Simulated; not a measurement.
# Band table of CuO

```yaml
crystal:
  lattice:
    - [0.00000, 2.26180, 2.26180]
    - [2.26180, 0.00000, 2.26180]
    - [2.26180, 2.26180, 0.00000]
  atoms:
    - { symbol: Cu, position: [0.00000, 0.00000, 0.00000] }
    - { symbol: O, position: [0.25000, 0.25000, 0.25000] }
```

Atom numbers follow the list: Cu1, O2.

The structure comes from a relaxation in the same program, started in the zincblende type, and has space group F-43m. Whether it is a known phase or the ground state wasn't checked.

These are results of DFT, PBE, all-electron LAPW, Dirac equation with spin-orbit coupling, not measurements.

Numerical set-up: a Γ-centred 16×16×16 k mesh, Fermi–Dirac smearing of 0.05 eV, basis error target 1 meV/atom, no spin polarisation.

Path points, in fractions of the reciprocal vectors: Γ (0.000, 0.000, 0.000), X (-0.500, -0.500, 0.000), U (-0.375, -0.375, 0.250), K (-0.375, 0.000, 0.375), L (0.000, 0.000, 0.500), W (-0.500, -0.250, 0.250). Levels in eV from the Fermi level; bands 11 to 32, counted from the lowest band of the run. The gap is zero.

```
# k(1/Å) point b11 b12 b13 b14 b15 b16 b17 b18 b19 b20 b21 b22 b23 b24 b25 b26 b27 b28 b29 b30 b31 b32
0.000 Γ -18.94 -18.94 -4.95 -4.95 -4.95 -4.95 -4.90 -4.90 -2.04 -2.04 -2.04 -2.04 0.77 0.77 0.77 0.77 0.85 0.85 0.92 0.92 14.13 14.13
0.278 - -18.86 -18.86 -5.14 -5.14 -4.90 -4.90 -4.87 -4.87 -2.10 -2.10 -2.02 -2.02 0.31 0.31 0.60 0.60 0.67 0.67 1.81 1.81 13.54 13.54
0.556 - -18.65 -18.65 -5.58 -5.58 -4.77 -4.77 -4.74 -4.74 -2.23 -2.23 -1.96 -1.96 -0.09 -0.09 0.16 0.16 0.23 0.23 3.13 3.13 12.19 12.19
0.833 - -18.38 -18.38 -5.93 -5.93 -4.56 -4.56 -4.53 -4.53 -2.36 -2.36 -1.89 -1.89 -0.58 -0.58 -0.41 -0.41 -0.34 -0.34 4.49 4.49 10.95 10.95
1.111 - -18.17 -18.17 -6.10 -6.10 -4.33 -4.33 -4.31 -4.31 -2.38 -2.38 -1.83 -1.83 -1.15 -1.15 -0.92 -0.92 -0.87 -0.87 5.48 5.48 10.15 10.15
1.389 X -18.08 -18.08 -6.13 -6.13 -4.22 -4.22 -4.20 -4.20 -2.32 -2.32 -1.79 -1.79 -1.46 -1.46 -1.14 -1.14 -1.09 -1.09 5.81 5.81 9.92 9.92
1.487 - -18.08 -18.08 -6.11 -6.11 -4.24 -4.23 -4.22 -4.21 -2.33 -2.32 -1.82 -1.78 -1.56 -1.43 -1.21 -1.11 -1.05 -1.03 5.87 5.88 9.91 9.91
1.585 - -18.08 -18.08 -6.06 -6.05 -4.29 -4.28 -4.24 -4.23 -2.35 -2.31 -1.86 -1.80 -1.68 -1.52 -1.20 -1.07 -0.98 -0.97 6.06 6.07 9.88 9.88
1.684 - -18.09 -18.08 -5.96 -5.95 -4.39 -4.37 -4.27 -4.26 -2.40 -2.32 -1.91 -1.82 -1.74 -1.62 -1.17 -0.99 -0.94 -0.89 6.35 6.36 9.81 9.82
1.782 - -18.09 -18.09 -5.84 -5.83 -4.53 -4.51 -4.31 -4.29 -2.47 -2.34 -1.97 -1.84 -1.74 -1.65 -1.17 -0.96 -0.86 -0.78 6.72 6.72 9.66 9.67
1.880 U -18.10 -18.09 -5.69 -5.68 -4.71 -4.68 -4.36 -4.33 -2.52 -2.36 -2.02 -1.88 -1.67 -1.62 -1.19 -1.00 -0.73 -0.65 7.11 7.11 9.37 9.37
2.050 - -18.11 -18.10 -5.59 -5.57 -4.86 -4.84 -4.35 -4.33 -2.50 -2.32 -2.04 -1.90 -1.65 -1.60 -1.27 -1.09 -0.66 -0.52 7.36 7.37 9.22 9.23
2.220 - -18.11 -18.11 -5.46 -5.43 -5.03 -5.01 -4.33 -4.31 -2.44 -2.25 -2.07 -1.91 -1.67 -1.62 -1.35 -1.19 -0.61 -0.44 7.59 7.60 9.16 9.17
2.390 - -18.11 -18.11 -5.46 -5.43 -5.03 -5.01 -4.33 -4.31 -2.44 -2.25 -2.07 -1.91 -1.67 -1.62 -1.35 -1.19 -0.61 -0.44 7.59 7.60 9.16 9.17
2.561 - -18.11 -18.10 -5.59 -5.57 -4.86 -4.84 -4.35 -4.33 -2.50 -2.32 -2.04 -1.90 -1.65 -1.60 -1.27 -1.09 -0.66 -0.52 7.36 7.37 9.22 9.23
2.731 K -18.10 -18.09 -5.69 -5.68 -4.71 -4.68 -4.36 -4.33 -2.52 -2.36 -2.02 -1.88 -1.67 -1.62 -1.19 -1.00 -0.73 -0.65 7.11 7.11 9.37 9.37
3.025 - -18.18 -18.18 -5.36 -5.35 -5.19 -5.18 -4.50 -4.47 -2.34 -2.17 -2.08 -1.98 -1.45 -1.31 -1.20 -1.16 -0.25 -0.18 7.29 7.29 8.93 8.94
3.320 - -18.37 -18.36 -5.67 -5.67 -4.90 -4.90 -4.64 -4.61 -2.20 -2.14 -1.93 -1.91 -1.09 -1.05 -0.74 -0.74 0.20 0.26 5.32 5.34 10.56 10.61
3.615 - -18.62 -18.62 -5.55 -5.55 -4.84 -4.82 -4.77 -4.75 -2.17 -2.12 -2.03 -1.96 -0.44 -0.42 -0.01 0.01 0.54 0.58 3.42 3.43 11.65 11.66
3.909 - -18.85 -18.85 -5.16 -5.16 -4.91 -4.89 -4.87 -4.87 -2.10 -2.06 -2.05 -2.01 0.19 0.19 0.58 0.61 0.74 0.76 1.87 1.87 13.19 13.21
4.204 Γ -18.94 -18.94 -4.95 -4.95 -4.95 -4.95 -4.90 -4.90 -2.04 -2.04 -2.04 -2.04 0.77 0.77 0.77 0.77 0.85 0.85 0.92 0.92 14.13 14.13
4.444 - -18.88 -18.88 -5.09 -5.09 -4.92 -4.91 -4.88 -4.88 -2.07 -2.06 -2.06 -2.02 0.27 0.27 0.68 0.72 0.76 0.76 1.64 1.64 13.38 13.38
4.685 - -18.72 -18.72 -5.44 -5.44 -4.85 -4.83 -4.80 -4.80 -2.09 -2.08 -2.08 -2.01 -0.35 -0.35 0.48 0.55 0.59 0.59 2.75 2.75 11.64 11.64
4.926 - -18.52 -18.52 -5.77 -5.77 -4.77 -4.74 -4.71 -4.71 -2.08 -2.08 -2.06 -1.96 -1.02 -1.02 0.22 0.30 0.35 0.35 4.07 4.07 9.96 9.96
5.166 - -18.35 -18.35 -5.97 -5.97 -4.71 -4.69 -4.64 -4.64 -2.05 -2.05 -1.96 -1.89 -1.56 -1.56 -0.01 0.05 0.13 0.13 5.36 5.36 8.60 8.60
5.407 L -18.28 -18.28 -6.03 -6.03 -4.68 -4.68 -4.62 -4.62 -2.06 -2.06 -1.88 -1.88 -1.74 -1.74 -0.08 -0.08 0.03 0.03 6.09 6.09 7.87 7.87
5.603 - -18.26 -18.26 -5.96 -5.96 -4.72 -4.71 -4.62 -4.61 -2.10 -2.04 -1.89 -1.88 -1.77 -1.71 -0.23 -0.19 -0.07 -0.04 6.39 6.40 7.86 7.86
5.800 - -18.21 -18.21 -5.77 -5.76 -4.87 -4.85 -4.55 -4.53 -2.22 -2.06 -1.97 -1.88 -1.76 -1.68 -0.61 -0.51 -0.26 -0.17 7.16 7.17 7.87 7.87
5.996 - -18.15 -18.15 -5.53 -5.52 -5.03 -5.00 -4.43 -4.41 -2.36 -2.16 -2.04 -1.89 -1.70 -1.64 -1.06 -0.92 -0.47 -0.33 7.64 7.66 8.37 8.39
6.192 - -18.10 -18.10 -5.42 -5.39 -5.06 -5.04 -4.29 -4.27 -2.43 -2.24 -2.09 -1.93 -1.69 -1.62 -1.42 -1.29 -0.63 -0.46 7.61 7.62 9.39 9.40
6.389 W -18.08 -18.08 -5.43 -5.40 -5.02 -5.01 -4.22 -4.22 -2.32 -2.32 -2.12 -2.00 -1.77 -1.67 -1.45 -1.43 -0.68 -0.51 7.58 7.60 9.78 9.80
6.528 - -18.08 -18.08 -5.57 -5.55 -4.86 -4.84 -4.22 -4.22 -2.32 -2.31 -2.11 -1.97 -1.76 -1.67 -1.43 -1.41 -0.71 -0.54 7.35 7.36 9.80 9.81
6.667 - -18.08 -18.08 -5.80 -5.78 -4.62 -4.59 -4.22 -4.22 -2.32 -2.30 -2.05 -1.90 -1.73 -1.65 -1.36 -1.34 -0.79 -0.63 6.84 6.84 9.83 9.84
6.806 - -18.08 -18.08 -5.98 -5.97 -4.41 -4.38 -4.22 -4.21 -2.33 -2.31 -1.94 -1.82 -1.68 -1.59 -1.26 -1.25 -0.92 -0.76 6.31 6.32 9.87 9.88
6.944 - -18.08 -18.08 -6.09 -6.09 -4.27 -4.25 -4.21 -4.21 -2.33 -2.32 -1.84 -1.78 -1.60 -1.46 -1.21 -1.16 -1.05 -0.94 5.94 5.94 9.90 9.91
7.083 X -18.08 -18.08 -6.13 -6.13 -4.22 -4.22 -4.20 -4.20 -2.32 -2.32 -1.79 -1.79 -1.46 -1.46 -1.14 -1.14 -1.09 -1.09 5.81 5.81 9.92 9.92
```

Timing: the run behind this (2 atoms in its input) took 4.5 min of wall time on one thread of Arm Neoverse V2, with a peak memory of 0.77 GiB. Launch command: `dft run input.yaml --threads 1 --pin off --max-ram 2048MiB --backend cpu --events-out ev --progress --plain --runs-dir out`. The host was shared, and the program was a development build.
